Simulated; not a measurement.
**C(111) with CH3 on 25 % of the top atoms and H on the rest: bands and core levels**

Aim: core-level components, unfolded bands and work function of C(111) with CH3 on 25 % of the top atoms and H on the rest.

Method: DFT, PBE, plane-wave PAW, default files, scalar-relativistic.

## (1) Set-up

The cell holds 35 atoms: 10 H and 25 C. Cell: a = 5.044 Å, b = 5.044 Å, c = 21.574 Å, α = 90.0°, β = 90.0°, γ = 60.0°. It derives from C. How the cell was made: terminated face; group: CH3; share of top atoms: 0.25; rest: H; oxygen in back bonds: 0; lower face: H. Regions: ad, 7 atoms (1 C and 6 H); L1, 4 atoms (4 C); L2, 4 atoms (4 C); L3, 4 atoms (4 C); mid, 4 atoms (4 C); rest, 12 atoms (8 C and 4 H). Vacuum lies along c.

## (2) Relaxation

Levels and vacuum steps follow bond lengths, so the atoms are relaxed first. 12 atoms are held to stand for the bulk. A dipole correction cancels the field between unlike faces.

input.yaml reads:

```yaml
crystal:
  lattice:
    - [5.044499777, 0.0, 0.0]
    - [2.5222498885, 4.3686649563, 0.0]
    - [0.0, 0.0, 21.5736689229]
  atoms:
    - { symbol: H, position: [0.204182782, 0.0, 0.675530387] }
    - { symbol: H, position: [0.797038005, 0.203723565, 0.675530387] }
    - { symbol: H, position: [0.00076157, 0.796276435, 0.675530387] }
    - { symbol: C, position: [0.0, 0.0, 0.658843379] }
    - { symbol: H, position: [0.5, 0.0, 0.637984618] }
    - { symbol: H, position: [0.0, 0.5, 0.637984618] }
    - { symbol: H, position: [0.5, 0.5, 0.637984618] }
    - { symbol: C, position: [0.0, 0.0, 0.59070476] }
    - { symbol: C, position: [0.5, 0.0, 0.59070476] }
    - { symbol: C, position: [0.0, 0.5, 0.59070476] }
    - { symbol: C, position: [0.5, 0.5, 0.59070476] }
    - { symbol: C, position: [0.833333333, 0.333333333, 0.566839923] }
    - { symbol: C, position: [0.333333333, 0.333333333, 0.566839923] }
    - { symbol: C, position: [0.833333333, 0.833333333, 0.566839923] }
    - { symbol: C, position: [0.333333333, 0.833333333, 0.566839923] }
    - { symbol: C, position: [0.833333333, 0.333333333, 0.49524541] }
    - { symbol: C, position: [0.333333333, 0.333333333, 0.49524541] }
    - { symbol: C, position: [0.833333333, 0.833333333, 0.49524541] }
    - { symbol: C, position: [0.333333333, 0.833333333, 0.49524541] }
    - { symbol: C, position: [0.166666667, 0.166666667, 0.471380573] }
    - { symbol: C, position: [0.666666667, 0.166666667, 0.471380573] }
    - { symbol: C, position: [0.166666667, 0.666666667, 0.471380573] }
    - { symbol: C, position: [0.666666667, 0.666666667, 0.471380573] }
    - { symbol: C, position: [0.166666667, 0.166666667, 0.39978606] }
    - { symbol: C, position: [0.666666667, 0.166666667, 0.39978606] }
    - { symbol: C, position: [0.166666667, 0.666666667, 0.39978606] }
    - { symbol: C, position: [0.666666667, 0.666666667, 0.39978606] }
    - { symbol: C, position: [0.0, 0.0, 0.375921223] }
    - { symbol: C, position: [0.5, 0.0, 0.375921223] }
    - { symbol: C, position: [0.0, 0.5, 0.375921223] }
    - { symbol: C, position: [0.5, 0.5, 0.375921223] }
    - { symbol: H, position: [0.0, 0.0, 0.324469613] }
    - { symbol: H, position: [0.5, 0.0, 0.324469613] }
    - { symbol: H, position: [0.0, 0.5, 0.324469613] }
    - { symbol: H, position: [0.5, 0.5, 0.324469613] }
kpoints:
  mp_grid: { grid: [6, 6, 1] }
scf:
  occupations: { method: fermi_dirac, width: 0.02 }
  n_extra_bands: 25
hamiltonian:
  xc: pbe
  pseudopotentials: { kind: paw }
output:
  forces: true
  write_potential: true
  volumetric_format: []
efield:
  axis: 3
  dipole_correction: true
relax:
  f_tol: 0.03
  max_steps: 70
  constraints: [{ sites: [23, 24, 25, 26, 27, 28, 29, 30, 31, 32, 33, 34] }]
```

Command:

```
dft run input.yaml --threads 4 --pin off --max-ram 11264MiB --backend cpu --events-out ev --progress --plain --runs-dir out
```

Numbers of over 12 decimals in the logs are rounded to 6 here.

The log of the run:

```text
scf.n_extra_bands = 25 over 55 filled bands (N_el = 110.0): the run solves 80 bands
Engine: dft, aarch64-unknown-linux-gnu
Pseudopotentials: kind: paw
Pseudopotential: H, paw, valence charge 1, recommended cutoff 420 eV (normal), H.paw
Pseudopotential: C, paw, valence charge 4, recommended cutoff 420 eV (normal), C.paw
Functional definition: PBE
  parameter kappa = 0.804
  parameter beta = 0.066725
  exchange = pbe_x(kappa = kappa, mu = beta*pi^2/3)
  correlation = pbe_c(beta = beta)
Crystal: 35 atoms, lattice volume = 475.435 Å³
Basis set: ecut = 420 eV, 9355 PW (Γ), exchange–correlation on 72×72×300 points (8 copies of the dense FFT grid, shifted against one another)
Bands: 80, of which v1, the nominal top of the filled ones, is band 55 counted from 1 (54 counted from 0)
Symmetry: 1 space group operations
Space group: P1 (ITA 1), of the structure as read, at distance tolerance 7.8e-5 Å
k-points: 20 of 36 (time reversal used)
Non-local potential: H, projectors of the file, l = 0: 2, l = 1: 1
Non-local potential: C, projectors of the file, l = 0: 2, l = 1: 2, l = 2: 1
PAW form: soft (Blöchl's): semilocal exchange-correlation on the pseudo side does not see the compensation charge
PAW one-centre angular grid: H, 110 points (default); XC on 64 Gauss nodes
PAW one-centre angular grid: C, 110 points (default); XC on 64 Gauss nodes
Initial density: superposition of atomic densities (neutral atoms: chi_scale 0, normalization atom), corrected by the library's trained network
Initial wavefunctions: pseudopotential atomic-orbital guess
Functional: x = pbe(κ = 0.804, μ = 0.219515), c = pbe(β = 0.066725)
SCF iter   1: F=—  HF=-6431.093197 eV  |F-HF|=—  |Δ(HF+E_count)|=         —  Δρ=3.79e-3  dr2=1.54e-1  ethr=1.77e-3  p=0.069 e·Å  D=2.63e-2 V/Å  ΔV_dip=-0.57 eV  dr2_dipole=1.15e-2  V_vac-E_F(+/−)=2.56/3.13 eV  ⟨swp⟩=16.0  Hψ=13068  notcnv=0  defer=209
efield: sawtooth ramp at fractional position 0.9500 (placed from the atoms, in the widest stretch of the axis that holds none; the zero of the levels goes with the place), width 0.1000; the density the first Hamiltonian is built on has a dipole p = 0.069 e·Å; the dipole correction subtracts the counter field D = 2.63e-2 V/Å, which shifts the + side's vacuum level by -0.57 eV against the − side's; the planar-averaged density in the ramp window peaks in size at 1.5e-4 e/Å³
preconditioner: auto → Resta (q_TF=auto, 2.138 Å⁻¹)  ε∞=2.4  [insulator: Δε(μ)=2.886 eV  Ē_g=15.211 eV  σ=0.020 eV  W_gap=1.00  n_scr=80 (ndim 8)  ℏωp=17.9 eV  f_vac=0.563  D(μ)=0.00/eV (n_scr^D=0)  ε∞_Penn≈2.4  vacuum switching on, ρ_ref=1.7e-2 e/Å³]
SCF iter   2: F=—  HF=-6431.071768 eV  |F-HF|=—  |Δ(HF+E_count)|=   2.14e-2  Δρ=2.47e-3  dr2=2.35e-2  ethr=1.40e-4  p=0.012 e·Å  D=4.74e-3 V/Å  ΔV_dip=-0.10 eV  dr2_dipole=7.07e-4  V_vac-E_F(+/−)=2.42/2.52 eV  ⟨swp⟩=3.5  Hψ=2795  notcnv=0  defer=401
SCF iter   3: F=—  HF=-6431.072467 eV  |F-HF|=—  |Δ(HF+E_count)|=   7.00e-4  Δρ=1.09e-3  dr2=5.02e-3  ethr=2.14e-5  p=0.028 e·Å  D=1.05e-2 V/Å  ΔV_dip=-0.23 eV  dr2_dipole=1.24e-4  V_vac-E_F(+/−)=2.25/2.48 eV  ⟨swp⟩=3.5  Hψ=2064  notcnv=0  defer=401
SCF iter   4: F=—  HF=-6431.073261 eV  |F-HF|=—  |Δ(HF+E_count)|=   7.94e-4  Δρ=1.96e-4  dr2=3.35e-4  ethr=4.57e-6  p=0.019 e·Å  D=7.37e-3 V/Å  ΔV_dip=-0.16 eV  dr2_dipole=4.91e-5  V_vac-E_F(+/−)=2.16/2.31 eV  ⟨swp⟩=4.1  Hψ=2634  notcnv=0  defer=401
SCF iter   5: F=—  HF=-6431.073237 eV  |F-HF|=—  |Δ(HF+E_count)|=   2.42e-5  Δρ=7.41e-5  dr2=2.43e-5  ethr=3.04e-7  p=0.023 e·Å  D=8.66e-3 V/Å  ΔV_dip=-0.19 eV  dr2_dipole=1.60e-6  V_vac-E_F(+/−)=2.14/2.32 eV  ⟨swp⟩=2.5  Hψ=2522  notcnv=0  defer=401
SCF iter   6: F=-6431.073262 eV  HF=-6431.073262 eV  |F-HF|=1.73e-7  |Δ(HF+E_count)|=   2.53e-5  Δρ=2.38e-5  dr2=2.35e-6  ethr=2.05e-8  p=0.022 e·Å  D=8.45e-3 V/Å  ΔV_dip=-0.18 eV  dr2_dipole=3.91e-8  V_vac-E_F(+/−)=2.14/2.32 eV  ⟨swp⟩=12.0  Hψ=14292  notcnv=0
SCF 1 converged in 6 iterations: F = -6431.073262 eV  dr2 = 2.35e-6
  greatest PAW one-centre occupation: 0.667 electrons in one spin orbital (limit 2), on the C atom at site 3 (counted from 0), in its partial waves of l = 0
relax step   1: F+E_penalty+E_count = -6431.07326227 eV  Δ(F+E_penalty+E_count) = +0.000e0 eV  max|allowed force component| = 3.972e0 eV/Å  Δτ_max = 0.0000 Å  (6 SCF iters, dr2 threshold 2.25e-5 eV, accepted)
Initial density: handed on by an earlier stage of this run
Initial wavefunctions: those handed on with the density
iter 1 solved again at ethr=4.13e-4 eV; its pass at ethr=3.10e-3 eV (dr2=4.54e-1 eV) is discarded
SCF iter   1: F=—  HF=-6431.740049 eV  |F-HF|=—  |Δ(HF+E_count)|=         —  Δρ=1.28e-2  dr2=4.72e-1  ethr=4.13e-4  p=0.022 e·Å  D=8.45e-3 V/Å  ΔV_dip=-0.18 eV  dr2_dipole=1.81e-4  V_vac-E_F(+/−)=2.25/2.43 eV  ⟨swp⟩=1.8  Hψ=6711  notcnv=0  defer=383
efield: sawtooth ramp at fractional position 0.9500 (handed on by an earlier solve), width 0.1000; the density the first Hamiltonian is built on has a dipole p = 0.022 e·Å; the dipole correction subtracts the counter field D = 8.45e-3 V/Å, which shifts the + side's vacuum level by -0.18 eV against the − side's; the planar-averaged density in the ramp window peaks in size at 3.2e-6 e/Å³
preconditioner: auto → Resta (q_TF=auto, 2.138 Å⁻¹)  ε∞=2.4  [insulator: Δε(μ)=2.461 eV  Ē_g=14.926 eV  σ=0.020 eV  W_gap=1.00  n_scr=80 (ndim 8)  ℏωp=17.9 eV  f_vac=0.560  D(μ)=0.00/eV (n_scr^D=0)  ε∞_Penn≈2.4  vacuum switching on, ρ_ref=1.6e-2 e/Å³]
SCF iter   2: F=—  HF=-6431.633849 eV  |F-HF|=—  |Δ(HF+E_count)|=   1.06e-1  Δρ=5.81e-3  dr2=7.02e-2  ethr=4.13e-4  p=0.016 e·Å  D=5.95e-3 V/Å  ΔV_dip=-0.13 eV  dr2_dipole=2.11e-4  V_vac-E_F(+/−)=2.27/2.40 eV  ⟨swp⟩=2.1  Hψ=2193  notcnv=0  defer=383
SCF iter   3: F=—  HF=-6431.624867 eV  |F-HF|=—  |Δ(HF+E_count)|=   8.98e-3  Δρ=1.38e-3  dr2=5.77e-3  ethr=6.38e-5  p=0.010 e·Å  D=3.74e-3 V/Å  ΔV_dip=-0.08 eV  dr2_dipole=6.72e-4  V_vac-E_F(+/−)=2.24/2.32 eV  ⟨swp⟩=3.0  Hψ=2687  notcnv=0  defer=403
SCF iter   4: F=—  HF=-6431.624298 eV  |F-HF|=—  |Δ(HF+E_count)|=   5.69e-4  Δρ=3.55e-4  dr2=5.31e-4  ethr=5.24e-6  p=0.027 e·Å  D=1.05e-2 V/Å  ΔV_dip=-0.23 eV  dr2_dipole=1.10e-5  V_vac-E_F(+/−)=2.16/2.38 eV  ⟨swp⟩=2.3  Hψ=2338  notcnv=0  defer=403
SCF iter   5: F=-6431.624257 eV  HF=-6431.624286 eV  |F-HF|=2.89e-5  |Δ(HF+E_count)|=   1.24e-5  Δρ=7.77e-5  dr2=4.18e-5  ethr=9.09e-8  p=0.028 e·Å  D=1.05e-2 V/Å  ΔV_dip=-0.23 eV  dr2_dipole=1.61e-5  V_vac-E_F(+/−)=2.14/2.37 eV  ⟨swp⟩=10.8  Hψ=14609  notcnv=0
SCF 2 converged in 5 iterations: F = -6431.624257 eV  dr2 = 4.18e-5
[...]
preconditioner: auto → Resta (q_TF=auto, 2.138 Å⁻¹)  ε∞=2.4  [insulator: Δε(μ)=2.665 eV  Ē_g=14.962 eV  σ=0.020 eV  W_gap=1.00  n_scr=80 (ndim 8)  ℏωp=17.9 eV  f_vac=0.561  D(μ)=0.00/eV (n_scr^D=0)  ε∞_Penn≈2.4  vacuum switching on, ρ_ref=1.6e-2 e/Å³]
SCF iter   2: F=-6431.688384 eV  HF=-6431.688384 eV  |F-HF|=1.11e-8  |Δ(HF+E_count)|=   1.25e-5  Δρ=3.66e-6  dr2=3.24e-8  ethr=9.09e-11  p=0.021 e·Å  D=8.02e-3 V/Å  ΔV_dip=-0.17 eV  dr2_dipole=8.01e-11  V_vac-E_F(+/−)=2.20/2.37 eV  ⟨swp⟩=7.0  Hψ=10408  notcnv=0
SCF 6 converged in 2 iterations: F = -6431.688384 eV  dr2 = 3.24e-8
relax step   6: F+E_penalty+E_count = -6431.68838376 eV  Δ(F+E_penalty+E_count) = -3.273e-8 eV  max|allowed force component| = 5.594e-3 eV/Å  Δτ_max = 0.0000 Å  (2 SCF iters, accepted)
NSCF: frozen V_eff on 20 k-points
the band table was solved once a step of the walk had ended and its energy, with any forces and stress, was formed, with the checks that follow a solve (12086 applications of the Hamiltonian). They found nothing against the state; the energy, forces and stress were not computed again (output.eigenvalues in the input reference)
WARN: The output density's exchange-correlation potential varies sharply where the density is thin. Do not read a vacuum level from v_tot or v_xc, or from such a field of the output density. On a cell that repeats whose density bears no net charge and no dipole along the vacuum's axis use v_es (v_loc + v_h of the components); under efield.dipole_correction with no amplitude use v_es + v_field, which holds any externa [...]
SCF converged after 2 iterations
Free energy (F): -6431.688384 eV
Harris-Foulkes:  -6431.688384 eV  (|F-HF|=1.11e-8)
Internal energy: -6431.688384 eV  (E = F + TS)
E sigma→0 (E₀):  -6431.688384 eV
Fermi energy:    2.966298 eV
Dipole field:    D = 0.008029 V/Å  (p = 0.021095 e·Å, saw-weighted, corrected)
Work function:   Φ+ = 2.1964 eV   Φ− = 2.3696 eV
Levels:          The Fermi level and band energies are counted from a zero that moves with the ramp; work functions are not
--- Per-component energies (eV) ---
  E_band       = -733.846231
  E_kinetic    = 2442.345967
  E_local      = -80749.417042  (includes V_loc(G=0)·N_el)
  E_nonlocal   = 684.707319
  E_hartree    = 39344.474530
  E_xc         = -1307.061623
  E_vxc        = -1626.407055  (∫ρ·V_xc dr)
  E_paw        = -2486.654110  (= ΣΔE_a)
  E_vpaw       = -174.119546  (= ΣTr[D̂ρ^β])
  E_aug_tail   = -0.013707  (compensation charges beyond the density's cutoff)
  E_efield     = 0.000085  (sawtooth field / dipole correction)
  E_vefield    = 0.116072  (∫n·V_field dr)
  E_ewald      = 35639.930198
  E_smearing   = -0.000000  (= −TS)
  E_closure    = 0.000000  (closes the sum)
  Σ components = -6431.688384   (vs F -6431.688384, Δ=0.00e0)
--- Forces (eV/Å), atoms counted from 1 ---
  atom   1  H      0.00042410    -0.00059722    -0.00085119
  atom   2  H      0.00062157     0.00040844    -0.00040745
  atom   3  H     -0.00035501     0.00012780    -0.00044308
  atom   4  C     -0.00020548     0.00003607     0.00559410
  atom   5  H      0.00076620     0.00075478     0.00279549
  atom   6  H     -0.00023451    -0.00146740     0.00256040
  atom   7  H     -0.00143569     0.00092620     0.00254078
  atom   8  C      0.00005561     0.00002674    -0.00160128
  atom   9  C     -0.00039197    -0.00000926     0.00039602
  atom  10  C      0.00010105     0.00007809     0.00029695
  atom  11  C     -0.00003523    -0.00038444     0.00025619
  atom  12  C      0.00025945    -0.00058561    -0.00158041
  atom  13  C      0.00013849     0.00011589    -0.00145420
  atom  14  C      0.00061554     0.00043964    -0.00130179
  atom  15  C     -0.00016148     0.00011580    -0.00122001
  atom  16  C      0.00038768     0.00077243    -0.00105657
  atom  17  C     -0.00002918     0.00000682     0.00131765
  atom  18  C     -0.00074545    -0.00003238    -0.00099190
  atom  19  C      0.00050549    -0.00073637    -0.00106287
  atom  20  C      0.00019790    -0.00001638    -0.00067509
  atom  21  C      0.00014349     0.00017327    -0.00090170
  atom  22  C     -0.00044625    -0.00009541    -0.00046846
  atom  23  C     -0.00017263    -0.00005321    -0.00136698
  atom  24  C     -0.03225169    -0.00596773    -0.92659802
  atom  25  C      0.02124393    -0.02488579    -0.92656440
  atom  26  C      0.01099759     0.03086362    -0.92673114
  atom  27  C     -0.00004110    -0.00001073    -0.78338074
  atom  28  C     -0.00000479     0.00001046     0.74700917
  atom  29  C      0.00025521     0.00022707     0.79047029
  atom  30  C      0.00006441    -0.00033410     0.79047145
  atom  31  C     -0.00031159     0.00009563     0.79042831
  atom  32  H     -0.00000404    -0.00000013     0.10898861
  atom  33  H     -0.00113305    -0.00217186     0.11184438
  atom  34  H     -0.00131538     0.00206583     0.11184876
  atom  35  H      0.00244797     0.00010592     0.11184222
  max |Σ_I F_I| component: 4.88e-5 eV/Å
--- Band table (eV; the first three rows and the last of 20) ---
  k-point 0: bands = [... 51 lower, 0.5730, 0.5730, 1.6270, 1.6270, 4.2917, 4.5336, 5.6137, 6.2584, ... 21 higher]
  k-point 1: bands = [... 51 lower, 0.2079, 0.2629, 0.9137, 1.3677, 4.4943, 4.6998, 5.8043, 6.4581, ... 21 higher]
  k-point 2: bands = [... 51 lower, -0.7098, -0.4718, 0.1166, 0.7131, 5.0641, 5.1817, 6.3377, 6.4943, ... 21 higher]
  k-point 19: bands = [... 51 lower, -0.3608, -0.2618, -0.0644, -0.0433, 5.7708, 5.9015, 5.9515, 5.9577, ... 21 higher]
--- Relaxed structure (6 steps of the walk, 6 accepted, 0 SCFs on fresh bases) ---
  F+E_penalty+E_count = -6431.68838376 eV   max|allowed force component| = 5.594e-3 eV/Å
  atoms:
    - { symbol: H, position: [0.195037, 0.010061, 0.684521] }
    - { symbol: H, position: [0.794827, 0.195073, 0.684509] }
    - { symbol: H, position: [0.010016, 0.794870, 0.684511] }
    - { symbol: C, position: [-2.3547917428412875e-5, 3.1828261369186696e-7, 0.665046] }
    - { symbol: H, position: [0.504913, 0.000542523, 0.640322] }
    - { symbol: H, position: [0.000553978, 0.494556, 0.640323] }
    - { symbol: H, position: [0.494563, 0.504895, 0.640323] }
    - { symbol: C, position: [-4.125745261352944e-6, 2.8908963281341944e-7, 0.592861] }
    - { symbol: C, position: [0.501239, -0.000122171, 0.589305] }
    - { symbol: C, position: [-0.000122442, 0.498882, 0.589305] }
    - { symbol: C, position: [0.498880, 0.501242, 0.589305] }
    - { symbol: C, position: [0.832969, 0.332692, 0.567407] }
    - { symbol: C, position: [0.333332, 0.333333, 0.566639] }
    - { symbol: C, position: [0.834336, 0.832970, 0.567406] }
    - { symbol: C, position: [0.332686, 0.834339, 0.567407] }
    - { symbol: C, position: [0.833593, 0.332109, 0.495418] }
    - { symbol: C, position: [0.333333, 0.333333, 0.495019] }
    - { symbol: C, position: [0.834297, 0.833593, 0.495417] }
    - { symbol: C, position: [0.332108, 0.834298, 0.495417] }
    - { symbol: C, position: [0.166423, 0.166726, 0.471367] }
    - { symbol: C, position: [0.666849, 0.166423, 0.471367] }
    - { symbol: C, position: [0.166727, 0.666850, 0.471367] }
    - { symbol: C, position: [0.666667, 0.666667, 0.471734] }
    - { symbol: C, position: [0.166667, 0.166667, 0.399786] }
    - { symbol: C, position: [0.666666667, 0.166667, 0.399786] }
    - { symbol: C, position: [0.166667, 0.666666667, 0.399786] }
    - { symbol: C, position: [0.666667, 0.666666667, 0.399786] }
    - { symbol: C, position: [0.0, 0.0, 0.375921223] }
    - { symbol: C, position: [0.5, 0.0, 0.375921223] }
    - { symbol: C, position: [2.7755575615628914e-17, 0.500000, 0.375921223] }
    - { symbol: C, position: [0.5, 0.500000, 0.375921223] }
    - { symbol: H, position: [0.0, 0.0, 0.324469613] }
    - { symbol: H, position: [0.5, 0.0, 0.324469613] }
    - { symbol: H, position: [2.7755575615628914e-17, 0.500000, 0.324469613] }
    - { symbol: H, position: [0.5, 0.500000, 0.324469613] }
```

Elapsed: 1.7 min, on 4 threads of Arm Neoverse V1, shared host; peak memory 1.3 GiB.

The steps of the relaxation:

| step | energy less that of the first step (eV) | largest force component (eV/Å) |
| --- | --- | --- |
| 1 | 0.0000 | 3.9716 |
| 2 | -0.5510 | 1.1226 |
| 3 | -0.6119 | 0.3567 |
| 4 | -0.6146 | 0.1479 |
| 5 | -0.6151 | 0.0056 |
| 6 | -0.6151 | 0.0056 |

The atoms that moved most (Å):

| atom | dx | dy | dz | length |
| --- | --- | --- | --- | --- |
| H2 | -0.033 | -0.038 | 0.194 | 0.200 |
| H1 | -0.021 | 0.044 | 0.194 | 0.200 |
| H3 | 0.043 | -0.006 | 0.194 | 0.199 |
| C4 | 0.000 | 0.000 | 0.134 | 0.134 |
| H5 | 0.026 | 0.002 | 0.050 | 0.057 |
| H7 | -0.015 | 0.021 | 0.050 | 0.057 |
| H6 | -0.011 | -0.024 | 0.050 | 0.057 |
| C8 | 0.000 | 0.000 | 0.047 | 0.047 |

Numbers from this step:

```yaml
free_energy: -6431.6884 eV
fermi_energy: 2.966 eV
symmetry_operations: 1
gap_on_the_k_mesh: 2.665 eV
ionisation_potential_upper_face: 3.536 eV
upper_vacuum_level_less_the_lowest_empty_level_kohn_sham_affinity: 0.8712 eV
ionisation_potential_lower_face: 3.709 eV
```

The relaxation ends 18 meV an atom lower, with a largest force component of 0.0056 eV/Å on the free atoms.

[end of part 1 of 3]

[Logs are printed without paths, hosts, clocks, repeated set-up lines and the standing remarks that a program may print on its own settings, such as how far it seeks lower states.]

[Hosts, paths, dates, database ids (printed as entryN), source tags and the programs' standing remarks are cut or masked in the printed files.]

[Maps of the electrostatic potential energy from the program leave out the sawtooth potential of an applied field or a dipole correction, so their vacuum need not be flat; work functions include it.]
